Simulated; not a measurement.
# A free layer of YbAg, part 2 of 2

Aim: for YbAg, strain the sheet in its plane.

DFT PBE+D3(BJ), scalar-relativistic, plane waves, PAW.

### Step 4. Biaxial strain: -2 %

The input, input.yaml:

```yaml
crystal:
  lattice:
    - [3.9493397576, 0.0, 0.0]
    - [0.0, 4.2388087945, 0.0]
    - [0.0, 0.0, 34.3986825145]
  atoms:
    - { symbol: Ag, position: [0.75, 0.0017047482, 0.4458896802] }
    - { symbol: Yb, position: [0.25, 0.5017047482, 0.4662499816] }
    - { symbol: Yb, position: [0.75, 1.0017047482, 0.5337500184] }
    - { symbol: Ag, position: [0.25, 0.5017047482, 0.5541103198] }
  periodic: [true, true, false]
basis:
  ecutwfc: 420
kpoints:
  mp_grid: { grid: [12, 10, 1] }
  band_path:
    path:
      - [0, 0, 0]
      - [0.5, 0, 0]
      - [0.5, 0.5, 0]
      - [0, 0.5, 0]
      - [0, 0, 0]
      - [0.5, 0.5, 0]
    npoints: 8
hamiltonian:
  xc: pbe
  dispersion: d3bj
scf:
  occupations: { method: gaussian, width: 0.1 }
output:
  forces: true
  stress: true
  eigenvalues: true
  write_density: true
  write_potential: true
  elf: true
  volumetric_format: npy
relax:
  adjacent_minimum: "off"
  f_tol: 0.01
  max_steps: 40
```

On the command line:

```
> dft run input.yaml --threads 4 --pin off --max-ram 10240MiB --backend cpu --events-out ev --progress --plain --runs-dir out
```

What it wrote:

```text
Warning: output.stress: scf.convergence.dr2_threshold = 1e-7 eV (the SCF's general default) is looser than the 4e-10 eV advised for a printed stress (1e-10 eV for each atom of the cell: 4). What an SCF threshold leaves in a stress goes as its square root, and in the free energy as the threshold itself, and one threshold admits the most on a small cell: of the crystals measured, under no hybrid functional and no lock of the moments, on runs that ended without the residual-converged pass, on stresses that held no estimate of that error, the worst erred by over 100 MPa in a component at 1e-7 eV an atom and by under 5 at 1e-10. Every solve of this run answers to scf.convergence.dr2_threshold, and the tensor of one is reported: a single SCF on the reported geometry and on this run's grids (its basis.xc_grid and basis.ecutrho_ratio typed), with scf.convergence.dr2_threshold at 4e-10 eV or tighter, prints it and tightens no other solve. Else set scf.convergence.dr2_threshold to 4e-10 eV or tighter. The threshold is an SCF's pass mark: one that does not reach it within its budget of iterations ends unconverged, or closes short of it on a stop that the run arms, and scf.convergence.dr2_threshold's page says what that costs each kind of run
Warning: RAYON_NUM_THREADS=4 ignored (pool sized by the plan → 4); use --threads N
[... 9 set-up lines as earlier in the session ...]
Crystal: 4 atoms, lattice volume = 575.851 Å³
Basis set: ecut = 420 eV, 11237 PW (Γ), exchange–correlation on 54×60×480 points (8 copies of the dense FFT grid, shifted against one another)
Bands: 52, of which v1, the nominal top of the filled ones, is band 43 counted from 1 (42 counted from 0)
[... 1 set-up line as earlier in the session ...]
Space group: Pmmn (ITA 59), of the structure as read, at distance tolerance 8.3e-5 Å
k-points: 42 of 120
[... 8 set-up lines as earlier in the session ...]
SCF iter   1: F=—  HF=-42771.627205 eV  |F-HF|=—  |Δ(HF+E_count)|=         —  Δρ=5.48e-3  dr2=1.54e-1  ethr=1.77e-3  ⟨swp⟩=12.2  Hψ=12413  notcnv=0
preconditioner: auto → LDOS  [metal: Δε(μ)=0.037 eV  Ē_g=8.617 eV  σ=0.100 eV  W_gap=0.21  n_scr=76 (ndim 8)  ℏωp=12.6 eV  f_vac=0.781  D(μ)=2.60/eV (n_scr^D=8)  β→1.0]
SCF iter   2: F=—  HF=-42771.951941 eV  |F-HF|=—  |Δ(HF+E_count)|=   3.25e-1  Δρ=3.86e-2  dr2=7.88e0  ethr=1.80e-4  ⟨swp⟩=3.8  Hψ=5629  notcnv=0  defer=116  recentre
SCF iter   3: F=—  HF=-42771.626814 eV  |F-HF|=—  |Δ(HF+E_count)|=   3.25e-1  Δρ=4.07e-3  dr2=8.87e-2  ethr=1.80e-4  ⟨swp⟩=3.1  Hψ=4346  notcnv=0  defer=116
SCF iter   4: F=—  HF=-42771.620117 eV  |F-HF|=—  |Δ(HF+E_count)|=   6.70e-3  Δρ=2.75e-3  dr2=4.34e-2  ethr=1.03e-4  ⟨swp⟩=1.7  Hψ=2879  notcnv=0  defer=32
SCF iter   5: F=—  HF=-42771.615858 eV  |F-HF|=—  |Δ(HF+E_count)|=   4.26e-3  Δρ=1.21e-3  dr2=1.00e-2  ethr=5.04e-5  ⟨swp⟩=1.7  Hψ=2675  notcnv=0  defer=32
SCF iter   6: F=—  HF=-42771.615219 eV  |F-HF|=—  |Δ(HF+E_count)|=   6.39e-4  Δρ=2.26e-4  dr2=3.25e-4  ethr=1.16e-5  ⟨swp⟩=2.0  Hψ=2815  notcnv=0  defer=32
SCF iter   7: F=—  HF=-42771.615457 eV  |F-HF|=—  |Δ(HF+E_count)|=   2.38e-4  Δρ=4.80e-4  dr2=1.17e-3  ethr=3.78e-7  ⟨swp⟩=2.9  Hψ=4220  notcnv=0  defer=33
SCF iter   8: F=—  HF=-42771.615415 eV  |F-HF|=—  |Δ(HF+E_count)|=   4.22e-5  Δρ=3.31e-4  dr2=5.82e-4  ethr=3.78e-7  ⟨swp⟩=1.8  Hψ=2604  notcnv=0  defer=33
SCF iter   9: F=—  HF=-42771.615379 eV  |F-HF|=—  |Δ(HF+E_count)|=   3.60e-5  Δρ=9.99e-5  dr2=6.31e-5  ethr=3.78e-7  ⟨swp⟩=1.9  Hψ=2892  notcnv=0  defer=32
SCF iter  10: F=—  HF=-42771.615375 eV  |F-HF|=—  |Δ(HF+E_count)|=   3.96e-6  Δρ=2.63e-5  dr2=4.55e-6  ethr=7.34e-8  ⟨swp⟩=2.5  Hψ=3704  notcnv=0  defer=32
iter 11 did not close the SCF: its close was put off until two iterations running show no level that it waits for move by more than its bar (scf_convergence_deferred on its scf_iter line)
SCF iter  11: F=-42771.615374 eV  HF=-42771.615375 eV  |F-HF|=1.42e-6  |Δ(HF+E_count)|=   3.15e-7  Δρ=1.45e-5  dr2=1.40e-6  ethr=2.91e-9  ⟨swp⟩=26.6  Hψ=28036  notcnv=0
iter 12 did not close the SCF: its close was put off until two iterations running show no level that it waits for move by more than its bar (scf_convergence_deferred on its scf_iter line)
SCF iter  12: F=-42771.615375 eV  HF=-42771.615375 eV  |F-HF|=3.36e-9  |Δ(HF+E_count)|=   2.23e-8  Δρ=3.57e-6  dr2=8.98e-8  ethr=1.63e-9  ⟨swp⟩=13.8  Hψ=21919  notcnv=0
SCF iter  13: F=-42771.615375 eV  HF=-42771.615375 eV  |F-HF|=2.53e-8  |Δ(HF+E_count)|=   3.52e-8  Δρ=2.56e-6  dr2=3.65e-8  ethr=1.04e-10  ⟨swp⟩=12.5  Hψ=20144  notcnv=0
SCF 1 converged in 13 iterations: F = -42771.615375 eV  dr2 = 3.65e-8
relax step   1: F+E_penalty+E_count = -42771.61537519 eV  Δ(F+E_penalty+E_count) = +0.000e0 eV  max|allowed force component| = 1.221e-1 eV/Å  Δτ_max = 0.0000 Å  (13 SCF iters, dr2 threshold 2.50e-6 eV, accepted)
[... 2 set-up lines as earlier in the session ...]
iter 1 solved again at ethr=1.89e-5 eV; its pass at ethr=3.10e-3 eV (dr2=1.63e-2 eV) is discarded
SCF iter   1: F=—  HF=-42771.630543 eV  |F-HF|=—  |Δ(HF+E_count)|=         —  Δρ=1.70e-3  dr2=1.85e-2  ethr=1.89e-5  ⟨swp⟩=2.9  Hψ=8163  notcnv=0  defer=118
preconditioner: auto → LDOS  [metal: Δε(μ)=0.033 eV  Ē_g=8.554 eV  σ=0.100 eV  W_gap=0.19  n_scr=76 (ndim 8)  ℏωp=12.6 eV  f_vac=0.781  D(μ)=3.80/eV (n_scr^D=10)  β→1.0]
SCF iter   2: F=—  HF=-42771.638711 eV  |F-HF|=—  |Δ(HF+E_count)|=   8.17e-3  Δρ=2.76e-3  dr2=6.60e-2  ethr=1.89e-5  ⟨swp⟩=2.6  Hψ=4272  notcnv=0  defer=118  recentre
SCF iter   3: F=—  HF=-42771.626475 eV  |F-HF|=—  |Δ(HF+E_count)|=   1.22e-2  Δρ=9.60e-4  dr2=5.74e-3  ethr=1.89e-5  ⟨swp⟩=3.0  Hψ=4765  notcnv=0  defer=118
SCF iter   4: F=—  HF=-42771.625976 eV  |F-HF|=—  |Δ(HF+E_count)|=   4.99e-4  Δρ=2.18e-4  dr2=4.54e-4  ethr=6.67e-6  ⟨swp⟩=2.0  Hψ=3549  notcnv=0  defer=118
SCF iter   5: F=—  HF=-42771.626250 eV  |F-HF|=—  |Δ(HF+E_count)|=   2.74e-4  Δρ=5.76e-4  dr2=1.86e-3  ethr=5.28e-7  ⟨swp⟩=3.1  Hψ=4747  notcnv=0  defer=118
SCF iter   6: F=—  HF=-42771.626064 eV  |F-HF|=—  |Δ(HF+E_count)|=   1.86e-4  Δρ=9.10e-5  dr2=6.38e-5  ethr=5.28e-7  ⟨swp⟩=2.3  Hψ=3454  notcnv=0  defer=118
SCF iter   7: F=—  HF=-42771.626064 eV  |F-HF|=—  |Δ(HF+E_count)|=   9.53e-8  Δρ=4.35e-5  dr2=9.81e-6  ethr=7.42e-8  ⟨swp⟩=3.0  Hψ=4508  notcnv=0  defer=118
SCF iter   8: F=—  HF=-42771.626065 eV  |F-HF|=—  |Δ(HF+E_count)|=   5.71e-7  Δρ=4.87e-5  dr2=1.37e-5  ethr=1.14e-8  ⟨swp⟩=1.8  Hψ=2583  notcnv=0  defer=118
SCF iter   9: F=—  HF=-42771.626063 eV  |F-HF|=—  |Δ(HF+E_count)|=   1.08e-6  Δρ=2.02e-5  dr2=2.37e-6  ethr=1.14e-8  ⟨swp⟩=1.3  Hψ=2111  notcnv=0  defer=118
SCF iter  10: F=-42771.626064 eV  HF=-42771.626063 eV  |F-HF|=1.73e-7  |Δ(HF+E_count)|=   6.96e-8  Δρ=2.73e-6  dr2=3.08e-8  ethr=1.08e-9  ⟨swp⟩=26.7  Hψ=26121  notcnv=0
SCF 2 converged in 10 iterations: F = -42771.626064 eV  dr2 = 3.08e-8
  Residual-converged pass: ⟨swp⟩=1.1  Hψ=2356  notcnv=0  max |occ|·‖R‖ = 7.1e-9 eV (tolerance 1.0e-8 eV)  dr2=3.08e-8  dr2_onsite=1.14e-8  max |Δocc| = 2.8e-11
relax step   2: F+E_penalty+E_count = -42771.62606355 eV  Δ(F+E_penalty+E_count) = -1.069e-2 eV  max|allowed force component| = 3.176e-2 eV/Å  Δτ_max = 0.0574 Å  (10 SCF iters, dr2 threshold 9.32e-7 eV, accepted)
SCF iter   1: F=—  HF=-42771.627078 eV  |F-HF|=—  |Δ(HF+E_count)|=         —  Δρ=5.17e-4  dr2=1.73e-3  ethr=2.16e-5  ⟨swp⟩=3.0  Hψ=4599  notcnv=0  defer=120
preconditioner: auto → LDOS  [metal: Δε(μ)=0.040 eV  Ē_g=8.540 eV  σ=0.100 eV  W_gap=0.22  n_scr=76 (ndim 8)  ℏωp=12.6 eV  f_vac=0.780  D(μ)=3.85/eV (n_scr^D=12)  β→1.0]
SCF iter   2: F=—  HF=-42771.627664 eV  |F-HF|=—  |Δ(HF+E_count)|=   5.86e-4  Δρ=7.42e-4  dr2=4.83e-3  ethr=2.01e-6  ⟨swp⟩=3.1  Hψ=5152  notcnv=0  defer=120
SCF iter   3: F=—  HF=-42771.626681 eV  |F-HF|=—  |Δ(HF+E_count)|=   9.83e-4  Δρ=2.93e-4  dr2=5.06e-4  ethr=2.01e-6  ⟨swp⟩=2.7  Hψ=4201  notcnv=0  defer=120
SCF iter   4: F=—  HF=-42771.626636 eV  |F-HF|=—  |Δ(HF+E_count)|=   4.44e-5  Δρ=1.84e-4  dr2=1.65e-4  ethr=5.88e-7  ⟨swp⟩=3.2  Hψ=4522  notcnv=0  defer=120
SCF iter   5: F=—  HF=-42771.626635 eV  |F-HF|=—  |Δ(HF+E_count)|=   9.18e-7  Δρ=1.07e-4  dr2=6.29e-5  ethr=1.92e-7  ⟨swp⟩=2.2  Hψ=3164  notcnv=0  defer=120
SCF iter   6: F=—  HF=-42771.626720 eV  |F-HF|=—  |Δ(HF+E_count)|=   8.47e-5  Δρ=7.24e-5  dr2=2.88e-5  ethr=7.32e-8  ⟨swp⟩=1.6  Hψ=2477  notcnv=0  defer=120
SCF iter   7: F=—  HF=-42771.626717 eV  |F-HF|=—  |Δ(HF+E_count)|=   2.96e-6  Δρ=3.66e-5  dr2=9.45e-6  ethr=3.35e-8  ⟨swp⟩=2.4  Hψ=2929  notcnv=0  defer=120
SCF iter   8: F=—  HF=-42771.626717 eV  |F-HF|=—  |Δ(HF+E_count)|=   6.49e-7  Δρ=9.78e-6  dr2=6.68e-7  ethr=1.10e-8  ⟨swp⟩=2.3  Hψ=3332  notcnv=0  defer=120
SCF iter   9: F=—  HF=-42771.626717 eV  |F-HF|=—  |Δ(HF+E_count)|=   2.51e-8  Δρ=4.54e-6  dr2=1.28e-7  ethr=7.76e-10  ⟨swp⟩=3.0  Hψ=3931  notcnv=0  defer=120
SCF iter  10: F=—  HF=-42771.626717 eV  |F-HF|=—  |Δ(HF+E_count)|=   5.64e-8  Δρ=6.47e-6  dr2=2.25e-7  ethr=1.16e-10  ⟨swp⟩=23.5  Hψ=22837  notcnv=0
iter 11 did not close the SCF: its close was put off until two iterations running show no level that it waits for move by more than its bar (scf_convergence_deferred on its scf_iter line)
SCF iter  11: F=-42771.626717 eV  HF=-42771.626717 eV  |F-HF|=1.86e-9  |Δ(HF+E_count)|=   1.84e-8  Δρ=1.47e-6  dr2=1.48e-8  ethr=1.16e-10  ⟨swp⟩=11.7  Hψ=18660  notcnv=0
SCF iter  12: F=-42771.626717 eV  HF=-42771.626717 eV  |F-HF|=1.23e-8  |Δ(HF+E_count)|=   6.22e-9  Δρ=2.48e-7  dr2=5.65e-10  ethr=1.72e-11  ⟨swp⟩=9.7  Hψ=17158  notcnv=0
SCF 3 converged in 12 iterations: F = -42771.626717 eV  dr2 = 5.65e-10
relax step   3: F+E_penalty+E_count = -42771.62671663 eV  Δ(F+E_penalty+E_count) = -6.531e-4 eV  max|allowed force component| = 1.412e-3 eV/Å  Δτ_max = 0.0191 Å  (12 SCF iters, accepted)
NSCF: frozen V_eff on 41 k-points
SCF converged after 12 iterations
Free energy (F): -42771.626717 eV
Harris-Foulkes:  -42771.626717 eV  (|F-HF|=1.23e-8)
Internal energy: -42771.607752 eV  (E = F + TS)
E sigma→0 (E₀):  -42771.617234 eV
Entropy (-TS):   -0.018965 eV (-4.741 meV/atom)
Fermi energy:    -3.703697 eV
--- Per-component energies (eV) ---
  E_band       = -1973.048004
  E_kinetic    = 1766.616386
  E_local      = -287724.840241  (includes V_loc(G=0)·N_el)
  E_nonlocal   = 1259.302041
  E_hartree    = 142097.169506
  E_xc         = -696.400109
  E_vxc        = -876.252401  (∫ρ·V_xc dr)
  E_paw        = -22512.615247  (= ΣΔE_a)
  E_vpaw       = -592.211822  (= ΣTr[D̂ρ^β])
  E_aug_tail   = 0.000628  (compensation charges beyond the density's cutoff)
  E_ewald      = 123040.140818
  E_disp       = -0.981533  (pairwise vdW)
  E_smearing   = -0.018965  (= −TS)
  E_closure    = -0.000000  (closes the sum)
  Σ components = -42771.626717   (vs F -42771.626717, Δ=0.00e0)
--- Forces (eV/Å), atoms counted from 1 ---
  atom   1  Ag     0.00000000     0.00000000     0.00125415
  atom   2  Yb     0.00000000     0.00000000     0.00141245
  atom   3  Yb    -0.00000000     0.00000000    -0.00141245
  atom   4  Ag     0.00000000     0.00000000    -0.00125415
  max |Σ_I F_I| component: 2.17e-19 eV/Å
--- 2D stress c σ (N/m, compression-positive) ---
        0.845869       0.000000       0.000000
        0.000000       0.844487       0.000000
        0.000000       0.000000       0.000000
  P = ½ c Tr σ = 0.8452 N/m
--- Band table (eV; the first three rows and the last of 42) ---
  k-point 0: bands = ["-96.1710", "-96.1710", "-59.6672", "-59.6672", "-59.6408", "-59.6408", "-59.6108", "-59.6106", "-55.2498", "-55.2373", "-27.7431", "-27.6665", "-27.6307", "-27.6178", "-27.5598", "-27.5434", "-9.2453", "-8.9518", "-8.8705", "-8.8218", "-8.7167", "-8.6874", "-8.5316", "-8.4994", "-8.4396", "-8.4184", "-8.3751", "-7.2826", "-4.1402", "-4.0702", "-4.0415", "-4.0294", "-4.0221", "-4.0163", "-4.0131", "-4.0029", "-3.9752", "-3.9735", "-3.9699", "-3.9629", "-3.9564", "-3.9296", "-3.7635", "-3.3658", "-2.5414", "-0.9191 (-0.9191°)", "-0.5162 (-0.5162°)", "-0.4509 (-0.4509°)", "-0.3453 (-0.3453°)", "-0.1791 (-0.1928°)", "-0.1744", "0.2674"]
  k-point 1: bands = ["-96.1710", "-96.1710", "-59.6673", "-59.6672", "-59.6408", "-59.6408", "-59.6108", "-59.6106", "-55.2494", "-55.2375", "-27.7427", "-27.6800", "-27.6286", "-27.6093", "-27.5644", "-27.5457", "-9.1454", "-8.9237", "-8.8476", "-8.8063", "-8.7065", "-8.6826", "-8.5441", "-8.5108", "-8.4231", "-8.4158", "-8.3772", "-7.2054", "-4.1298", "-4.0679", "-4.0450", "-4.0347", "-4.0228", "-4.0134", "-4.0126", "-4.0104", "-3.9797", "-3.9716", "-3.9714", "-3.9609", "-3.9582", "-3.9340", "-3.7232", "-3.3163", "-2.6634", "-1.1859 (-1.1859°)", "-0.8968 (-0.8968°)", "-0.3173 (-0.3173°)", "-0.2095", "-0.1772", "-0.1305", "0.0328"]
  k-point 2: bands = ["-96.1710", "-96.1710", "-59.6674", "-59.6674", "-59.6408", "-59.6408", "-59.6108", "-59.6106", "-55.2482", "-55.2381", "-27.7426", "-27.7051", "-27.6227", "-27.5974", "-27.5754", "-27.5521", "-8.9060", "-8.8549", "-8.7826", "-8.7699", "-8.6775", "-8.6664", "-8.5652", "-8.5338", "-8.4121", "-8.3853", "-8.3335", "-6.9693", "-4.1190", "-4.0676", "-4.0619", "-4.0501", "-4.0229", "-4.0226", "-4.0051", "-4.0051", "-3.9920", "-3.9762", "-3.9705", "-3.9637", "-3.9553", "-3.9453", "-3.6452", "-3.4385", "-2.7869", "-1.9494", "-1.0401 (-1.0401°)", "-0.7627 (-0.7627°)", "-0.3636 (-0.3636°)", "-0.2823 (-0.2825°)", "-0.1243", "0.2574"]
  k-point 41: bands = ["-96.1709", "-96.1709", "-59.6675", "-59.6675", "-59.6420", "-59.6420", "-59.6106", "-59.6106", "-55.2407", "-55.2407", "-27.7376", "-27.7376", "-27.6667", "-27.6667", "-27.5959", "-27.5959", "-8.8673", "-8.8673", "-8.6245", "-8.6245", "-8.4920", "-8.4920", "-8.4790", "-8.4790", "-8.2767", "-8.2767", "-5.8716", "-5.8716", "-4.0516", "-4.0516", "-4.0285", "-4.0285", "-4.0250", "-4.0250", "-3.9948", "-3.9948", "-3.9839", "-3.9839", "-3.9702", "-3.9702", "-3.9592", "-3.9592", "-3.2081", "-3.2081", "-2.9525", "-2.9525", "-2.3453", "-2.3453", "-1.0845", "-1.0845", "0.4929", "0.4929"]
  ° read free of the cell's end (the report's vacuum.weakly_bound_levels)
--- Relaxed structure (3 steps of the walk, 3 accepted, 0 SCFs on fresh bases) ---
  F+E_penalty+E_count = -42771.62671663 eV   max|allowed force component| = 1.412e-3 eV/Å
  cell:  # Å, volume = 575.8510 Å³
    - [3.9493397576, 0.0, 0.0]
    - [0.0, 4.2388087945, 0.0]
    - [0.0, 0.0, 34.3986825145]
  atoms:
    - { symbol: Ag, position: [0.75, 0.0017047482000000001, 0.4436641571327713] }
    - { symbol: Yb, position: [0.25, 0.5017047482, 0.46721781228913767] }
    - { symbol: Yb, position: [0.75, 1.0017047482, 0.5327821877108624] }
    - { symbol: Ag, position: [0.25, 0.5017047482, 0.5563358428672287] }
```

It took 1.7 min on 4 threads of Arm Neoverse V2, shared host; peak memory 1.6 GiB.

Step by step:

| step | energy from step 1 (eV/cell) | largest force component (eV/Å) |
| --- | --- | --- |
| 1 | 0.0000 | 0.1221 |
| 2 | -0.0107 | 0.0318 |
| 3 | -0.0113 | 0.0014 |

Step 1 is the start.

This gives work function 3.70 eV.

From bands.tsv, the levels nearest the Fermi level at the path's corners, in eV from the Fermi level:

| point | band 40 | band 41 | band 42 | band 43 | band 44 | band 45 | band 46 | band 47 |
| --- | --- | --- | --- | --- | --- | --- | --- | --- |
| Γ | -0.26 | -0.25 | -0.23 | -0.06 | 0.34 | 1.16 | 2.79 | 3.19 |
| X | -0.28 | -0.26 | -0.26 | -0.25 | -0.25 | 1.58 | 1.58 | 1.70 |
| S | -0.27 | -0.26 | -0.26 | 0.50 | 0.50 | 0.75 | 0.75 | 1.36 |
| Y | -0.28 | -0.26 | -0.26 | -0.25 | -0.25 | 1.39 | 1.39 | 2.37 |
| Γ | -0.26 | -0.25 | -0.23 | -0.06 | 0.34 | 1.16 | 2.79 | 3.19 |
| S | -0.27 | -0.26 | -0.26 | 0.50 | 0.50 | 0.75 | 0.75 | 1.36 |

Density in a lattice plane of the grid's cell (edges 3.95 and 34.40 Å, at 0.002 of the third edge), which holds Ag and Yb.

Values in e/Å³, 12 rows by 6 columns:
```
0.00 0.00 0.00 0.00 0.00 0.00
0.00 0.00 0.00 0.00 0.00 0.00
0.00 0.00 0.00 0.00 0.00 0.00
0.00 0.00 0.00 0.00 0.00 0.00
0.03 0.03 0.03 0.03 0.02 0.02
0.10 0.06 0.06 0.10 0.26 0.26
0.14 0.04 0.04 0.14 0.73 0.73
0.00 0.00 0.00 0.00 0.00 0.00
0.00 0.00 0.00 0.00 0.00 0.00
0.00 0.00 0.00 0.00 0.00 0.00
0.00 0.00 0.00 0.00 0.00 0.00
0.00 0.00 0.00 0.00 0.00 0.00
```
Columns run along the first of these edges and rows up along the second, over one cell in 6 and 12 even steps from the bottom left corner. Atoms in the plane (fractional): Ag at (0.75, 0.44), Yb at (0.75, 0.53).

ELF in the same plane.

Ten even steps from ' ' (0.00) to '@' (0.73):
```
            
            
            
            
            
            
            
  ....      
::::::::@@@@
..----......
--------@@@@
::....::::::
            
            
            
            
            
            
            
            
```
Columns run along the first of these edges and rows up along the second, over one cell in 6 and 20 even steps from the bottom left corner. Atoms in the plane (fractional): Ag at (0.75, 0.44), Yb at (0.75, 0.53).

Both are smooth fields of the valence electrons: close to the nuclei they are not physical.

### Step 5. Changing settings: xc pbesol, ecutwfc left out

input.yaml: that of step 4 with these lines changed.

```diff
@@ -11,17 +11,6 @@
   periodic: [true, true, false]
-basis:
-  ecutwfc: 420
 kpoints:
   mp_grid: { grid: [12, 10, 1] }
-  band_path:
-    path:
-      - [0, 0, 0]
-      - [0.5, 0, 0]
-      - [0.5, 0.5, 0]
-      - [0, 0.5, 0]
-      - [0, 0, 0]
-      - [0.5, 0.5, 0]
-    npoints: 8
 hamiltonian:
-  xc: pbe
+  xc: pbesol
   dispersion: d3bj
@@ -31,8 +20,4 @@
   forces: true
+  eigenvalues: true
   stress: true
-  eigenvalues: true
-  write_density: true
-  write_potential: true
-  elf: true
-  volumetric_format: npy
 relax:
```

On the command line:

```
> dft run input.yaml --threads 4 --pin off --max-ram 10240MiB --backend cpu --events-out ev --progress --plain --runs-dir out
```

What it wrote, shortened:

```text
Warning: output.stress: scf.convergence.dr2_threshold = 1e-7 eV (the SCF's general default) is looser than the 4e-10 eV advised for a printed stress (1e-10 eV for each atom of the cell: 4). What an SCF threshold leaves in a stress goes as its square root, and in the free energy as the [...]
Warning: RAYON_NUM_THREADS=4 ignored (pool sized by the plan → 4); use --threads N
[...]
[... 3 set-up lines as earlier in the session ...]
Functional definition: PBEsol
[...]
Crystal: 4 atoms, lattice volume = 575.851 Å³
Basis set: ecut = 420 eV, 11237 PW (Γ), exchange–correlation on 54×60×480 points (8 copies of the dense FFT grid, shifted against one another)
Bands: 52, of which v1, the nominal top of the filled ones, is band 43 counted from 1 (42 counted from 0)
[... 2 set-up lines as earlier in the session ...]
k-points: 42 of 120
[...]
Fermi energy:    -3.669814 eV
[...]
--- Forces (eV/Å), atoms counted from 1 ---
  atom   1  Ag     0.00000000     0.00000000     0.00379348
  atom   2  Yb     0.00000000    -0.00000000    -0.00092193
  atom   3  Yb     0.00000000    -0.00000000     0.00092193
  atom   4  Ag     0.00000000     0.00000000    -0.00379348
[...]
--- 2D stress c σ (N/m, compression-positive) ---
       -0.331251       0.000000       0.000000
        0.000000      -0.300192       0.000000
        0.000000       0.000000       0.000000
  P = ½ c Tr σ = -0.3157 N/m
--- Band table (eV; the first three rows and the last of 42) ---
[...]
  ° read free of the cell's end (the report's vacuum.weakly_bound_levels)
--- Relaxed structure (4 steps of the walk, 4 accepted, 0 SCFs on fresh bases) ---
  F+E_penalty+E_count = -42397.55828112 eV   max|allowed force component| = 3.793e-3 eV/Å
  cell:  # Å, volume = 575.8510 Å³
    - [3.9493397576, 0.0, 0.0]
    - [0.0, 4.2388087945, 0.0]
    - [0.0, 0.0, 34.3986825145]
  atoms:
    - { symbol: Ag, position: [0.75, 0.0017047482000000001, 0.44699217044057704] }
    - { symbol: Yb, position: [0.25, 0.5017047482, 0.46691687107831936] }
    - { symbol: Yb, position: [0.75, 1.0017047482, 0.5330831289216806] }
    - { symbol: Ag, position: [0.25, 0.5017047482, 0.5530078295594231] }
```

It took 83 s on 4 threads of Arm Neoverse V2, shared host; peak memory 1.5 GiB.

| run | ending | energy change | gap (eV) | force (eV/Å) | cycles | time |
| --- | --- | --- | --- | --- | --- | --- |
| step 4 | converged | - | 0.00 | 0.00 | - | 1.7 min |
| variant | converged | not comparable | 0.00 | 0.00 | - | 83 s |

Total energies don't compare across a change of functional.

### Step 6. Response to biaxial strain

Atoms relax at each strain within the cell's symmetry. Stress is per unit length and positive in compression.

| strain (%) | energy (meV/cell) | σxx (N/m) | σyy (N/m) | gap | thickness (Å) |
| --- | --- | --- | --- | --- | --- |
| -2 | 21.0 | 0.85 | 0.84 | none (metal or semimetal) | 3.876 |
| 0 | 0.0 | 0.00 | 0.00 | none (metal or semimetal) | 3.723 |
| +2 | 18.2 | -0.84 | -0.90 | none (metal or semimetal) | 3.602 |

### Step 7. Outcome

What follows sums up all 2 parts.

| quantity | value |
| --- | --- |
| biaxial stiffness, C11 + C12 and C12 + C22 | 42 and 44 N/m |

**Reading.** C11 + C12, the stress along x per biaxial strain, is 42 N/m, from the stresses at ±2 %. These runs have no spin-orbit coupling; with Yb it would split and shift bands.

No U acts on the f shell of Yb. Semilocal functionals then tend to put f levels too near the Fermi level, which can shrink gaps and shift charge.
